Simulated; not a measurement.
input.yaml (unnamed code)

```yaml
crystal:
  lattice:
    - [2.4496223847, 1.4142901432, 4.181550329]
    - [-2.4496223847, 1.4142901432, 4.181550329]
    - [0.0, -2.8285802864, 4.1815503291]
  atoms:
    - { symbol: B, position: [0.0102495146, 0.6540908586, 0.0102495146] }
    - { symbol: B, position: [0.0102495146, 0.0102495146, 0.6540908586] }
    - { symbol: B, position: [0.6540908586, 0.0102495146, 0.0102495146] }
    - { symbol: B, position: [0.9897504854, 0.3459091414, 0.9897504854] }
    - { symbol: B, position: [0.3459091414, 0.9897504854, 0.9897504854] }
    - { symbol: B, position: [0.9897504854, 0.9897504854, 0.3459091414] }
    - { symbol: B, position: [0.2210103349, 0.6306550509, 0.2210103349] }
    - { symbol: B, position: [0.2210103349, 0.2210103349, 0.6306550509] }
    - { symbol: B, position: [0.6306550509, 0.2210103349, 0.2210103349] }
    - { symbol: B, position: [0.7789896651, 0.3693449491, 0.7789896651] }
    - { symbol: B, position: [0.3693449491, 0.7789896651, 0.7789896651] }
    - { symbol: B, position: [0.7789896651, 0.7789896651, 0.3693449491] }
hamiltonian:
  xc: hse06
  pseudopotentials:
    kind: paw
    paw:
      B: "pseudopotentials/B.paw"
basis:
  ecutwfc: 420
  fft_grid_basis: typed
kpoints:
  mp_grid: { grid: [3, 3, 3], shift: [0, 0, 0] }
magnetization:
  spin_polarized: false
scf:
  occupations: { method: fermi_dirac, width: 0.1 }
```

Terminal output

```
Engine: dft, aarch64-unknown-linux-gnu
Pseudopotentials: kind: paw
Pseudopotential: B, paw, valence charge 3, recommended cutoff 420 eV (normal) 
Functional definition: HSE06
  parameter a = 0.25
  parameter omega = 0.11/bohr
  exchange = pbe_x - a*pbe_x_sr(omega) + a*exact_x_sr(omega)
  correlation = pbe_c
Crystal: 12 atoms, lattice volume = 86.921 Å³
Basis set: ecut = 420 eV, 1693 PW (Γ)
Bands: 30, of which v1, the nominal top of the filled ones, is band 18 counted from 1 (17 counted from 0)
Symmetry: 12 space group operations
Space group: R-3m (ITA 166), of the structure as read, at distance tolerance 4.4e-5 Å
k-points: 6 of 27
Non-local potential: B, projectors of the file, l = 0: 2, l = 1: 2, l = 2: 1
PAW form: soft (Blöchl's): semilocal exchange-correlation on the pseudo side does not see the compensation charge
PAW frozen core: B, regenerated for the run's functional, and the local potential with it (the file was generated under x = pbe(κ = 0.804, μ = 0.2195149727645171), c = pbe(β = 0.06672455060314922))
PAW one-centre angular grid: B, 110 points (default); XC on 64 Gauss nodes
Initial density: superposition of atomic densities (neutral atoms: chi_scale 0, normalization atom), corrected by the library's trained network
Initial wavefunctions: pseudopotential atomic-orbital guess
Functional: x = pbe(κ = 0.804, μ = 0.2195149727645171), c = pbe(β = 0.06672455060314922), warm-up for x = pbe(κ = 0.804, μ = 0.2195149727645171) + 0.25 (exact − pbe) at short range (hse, ω = 0.20786987370883472 Å⁻¹), c = pbe(β = 0.06672455060314922); HSE06 as pw.x's `hse` composes it (authors' and Libxc's form: `xc: wpbeh`)
SCF iter   1: F=—  HF=-1871.015433 eV  |F-HF|=—  |Δ(HF+E_count)|=         —  Δρ=6.74e-3  dr2=3.67e-2  ethr=1.77e-3  ⟨swp⟩=8.3  Hψ=903  notcnv=0
SCF iter   2: F=—  HF=-1871.006050 eV  |F-HF|=—  |Δ(HF+E_count)|=   9.38e-3  Δρ=2.88e-3  dr2=4.26e-3  ethr=1.02e-4  ⟨swp⟩=3.7  Hψ=322  notcnv=0
iter 3 solved again at ethr=1.10e-6 eV; its pass at ethr=1.18e-5 eV (dr2=3.94e-4 eV) is discarded
SCF iter   3: F=—  HF=-1871.006233 eV  |F-HF|=—  |Δ(HF+E_count)|=   1.83e-4  Δρ=6.73e-4  dr2=3.89e-4  ethr=1.10e-6  ⟨swp⟩=2.0  Hψ=637  notcnv=0
SCF iter   4: F=-1871.006241 eV  HF=-1871.006241 eV  |F-HF|=1.45e-7  |Δ(HF+E_count)|=   7.56e-6  Δρ=2.65e-4  dr2=3.79e-5  ethr=1.08e-6  ⟨swp⟩=3.0  Hψ=344  notcnv=0
SCF 1 stopped early in 4 iterations: F = -1871.006241 eV  dr2 = 3.79e-5
Initial density: handed on by an earlier stage of this run
Initial wavefunctions: those handed on with the density
Functional: x = pbe(κ = 0.804, μ = 0.2195149727645171) + 0.25 (exact − pbe) at short range (hse, ω = 0.20786987370883472 Å⁻¹), c = pbe(β = 0.06672455060314922); HSE06 as pw.x's `hse` composes it (authors' and Libxc's form: `xc: wpbeh`)
Exchange kernel: α = 0.2500, screened, ω = 0.2079 Å⁻¹, Wigner–Seitz truncation, v(0) = 1014.9277 eV·Å³, q-mesh 3×3×3, nearest image of the exchange supercell L = 14.70 Å, pair-density grid 20×20×20, without the augmentation charges, whose exchange is taken in its separable form by FFT convolution over the k-point mesh (sized by the pseudopotential files, 27×27×30 at the most), smooth part of the exact exchange by density-matrix convolution
Frozen-core exchange: fock
SCF iter   1: F=—  HF=-1872.332403 eV  |F-HF|=—  |Δ(HF+E_count)|=         —  Δρ=5.04e-3  dr2=1.59e-2  ethr=1.05e-6  ⟨swp⟩=9.8  Hψ=1015  notcnv=0
SCF iter   2: F=—  HF=-1872.326027 eV  |F-HF|=—  |Δ(HF+E_count)|=   6.38e-3  Δρ=2.21e-3  dr2=2.91e-3  ethr=1.05e-6  ⟨swp⟩=4.0  Hψ=452  notcnv=0
SCF iter   3: F=—  HF=-1872.332889 eV  |F-HF|=—  |Δ(HF+E_count)|=   6.86e-3  Δρ=1.05e-3  dr2=8.20e-4  ethr=1.05e-6  ⟨swp⟩=4.0  Hψ=414  notcnv=0
SCF iter   4: F=—  HF=-1872.332565 eV  |F-HF|=—  |Δ(HF+E_count)|=   3.23e-4  Δρ=1.39e-4  dr2=2.27e-5  ethr=1.05e-6  ⟨swp⟩=3.0  Hψ=356  notcnv=0
SCF iter   5: F=—  HF=-1872.332667 eV  |F-HF|=—  |Δ(HF+E_count)|=   1.02e-4  Δρ=9.15e-5  dr2=1.03e-5  ethr=2.60e-8  ⟨swp⟩=4.3  Hψ=535  notcnv=0  defer=2
SCF iter   6: F=-1872.332663 eV  HF=-1872.332664 eV  |F-HF|=8.96e-7  |Δ(HF+E_count)|=   3.32e-6  Δρ=2.24e-5  dr2=1.47e-6  ethr=2.60e-8  ⟨swp⟩=3.0  Hψ=353  notcnv=0
SCF 2 stopped early in 6 iterations: F = -1872.332663 eV  dr2 = 1.47e-6
hybrid outer 1: dexx = +8.575e-3 eV, tail = 1.20e-5 eV
Exchange kernel: α = 0.2500, screened, ω = 0.2079 Å⁻¹, Wigner–Seitz truncation, v(0) = 1014.9277 eV·Å³, q-mesh 3×3×3, nearest image of the exchange supercell L = 14.70 Å, pair-density grid 20×20×20, without the augmentation charges, whose exchange is taken in its separable form by FFT convolution over the k-point mesh (sized by the pseudopotential files, 27×27×30 at the most), smooth part of the exact exchange by density-matrix convolution
Frozen-core exchange: fock
SCF iter   1: F=—  HF=-1872.332591 eV  |F-HF|=—  |Δ(HF+E_count)|=         —  Δρ=1.42e-5  dr2=1.97e-7  ethr=1.66e-7  ⟨swp⟩=6.8  Hψ=535  notcnv=0
iter 2 solved again at ethr=1.85e-11 eV; its pass at ethr=5.23e-10 eV (dr2=6.66e-9 eV) is discarded
SCF iter   2: F=-1872.332591 eV  HF=-1872.332591 eV  |F-HF|=2.42e-9  |Δ(HF+E_count)|=   9.55e-9  Δρ=5.25e-6  dr2=1.72e-8  ethr=1.85e-11  ⟨swp⟩=2.3  Hψ=726  notcnv=0
SCF 3 converged in 2 iterations: F = -1872.332591 eV  dr2 = 1.72e-8
hybrid outer 2: dexx = +1.204e-7 eV, tail = 3.81e-8 eV, Δε = 1.17e-3 eV (about 7.13e-5 eV left of the loop's levels)
hybrid SCF converged: 2 outer / 8 inner (+4 warm-up), last move |dexx| = 1.20e-7 eV, tail = 3.81e-8 eV
Stability not checked: this state was not tested for a lower state beside it, because the functional holds exact exchange (a hybrid, or Hartree-Fock), whose exchange loop this test does not read (fock_operator; see scf.lower_state_search)
Free energy (F): -1872.332591 eV
Frozen-core exchange: fock
Harris-Foulkes:  -1872.332591 eV  (|F-HF|=2.42e-9)
Internal energy: -1872.332583 eV  (E = F + TS)
E sigma→0 (E₀):  -1872.332587 eV
Entropy (-TS):   -0.000008 eV (-0.001 meV/atom)
Fermi energy:    9.726643 eV
--- Per-component energies (eV) ---
  E_band       = 52.872373
  E_kinetic    = 596.245071
  E_local      = -364.922550  (includes V_loc(G=0)·N_el)
  E_nonlocal   = 132.883687
  E_hartree    = 111.245045
  E_xc         = -318.866984
  E_vxc        = -374.777183  (∫ρ·V_xc dr)
  E_exx        = -64.269175  (= α·E_x^exact, valence–valence)
  E_paw        = -950.105904  (= ΣΔE_a)
  E_vpaw       = -30.508143  (= ΣTr[D̂ρ^β])
  E_aug_tail   = -0.000032  (compensation charges beyond the density's cutoff)
  E_ewald      = -1014.391063
  E_core_change = -0.150678  (= ΣΔE_core)
  E_smearing   = -0.000008  (= −TS)
  E_closure    = -0.000000  (closes the sum)
  Σ components = -1872.332591   (vs F -1872.332591, Δ=0.00e0)
--- Band table (eV; the first three rows and the last of 6) ---
  k-point 0: bands = ["-9.2630", "-2.9707", "-2.6756", "-2.6756", "-1.3830", "-0.7105", "-0.7105", "-0.4714", "1.4724", "1.4724", "1.5277", "2.6033", "3.8798", "3.8798", "7.1938", "7.5952", "7.5952", "8.3633", "10.7835"]
  k-point 1: bands = ["-8.6294", "-5.3937", "-3.2697", "-3.2271", "-1.6968", "-0.6092", "0.3267", "1.2802", "1.4028", "1.9122", "2.7477", "4.4605", "4.8239", "5.2211", "5.7908", "6.1555", "6.4174", "7.8499", "11.4919"]
  k-point 2: bands = ["-8.4698", "-5.1512", "-3.8892", "-3.7240", "-2.2347", "-1.0647", "1.4107", "1.6063", "2.1604", "2.2264", "4.1551", "4.6417", "4.8807", "5.2643", "5.5935", "5.7749", "6.0397", "6.5748", "11.6180"]
  k-point 5: bands = ["-8.1900", "-5.4506", "-4.8274", "-3.5836", "-2.0436", "0.6272", "1.0340", "1.1793", "1.5118", "2.0967", "4.2307", "4.5820", "5.2872", "5.5229", "5.6173", "5.9520", "6.7227", "7.0928", "11.0045"]
  guard bands above this table: 11 of the run's 30 bands. The solve was not asked for them (output.publish_guard_bands: true or output.eigenvalues: true publishes all)
```

The unnamed-code run behind this (12 atoms in its input) took 3.6 s (wall time) on 8 threads (processor not recorded). The unnamed code was a development build.
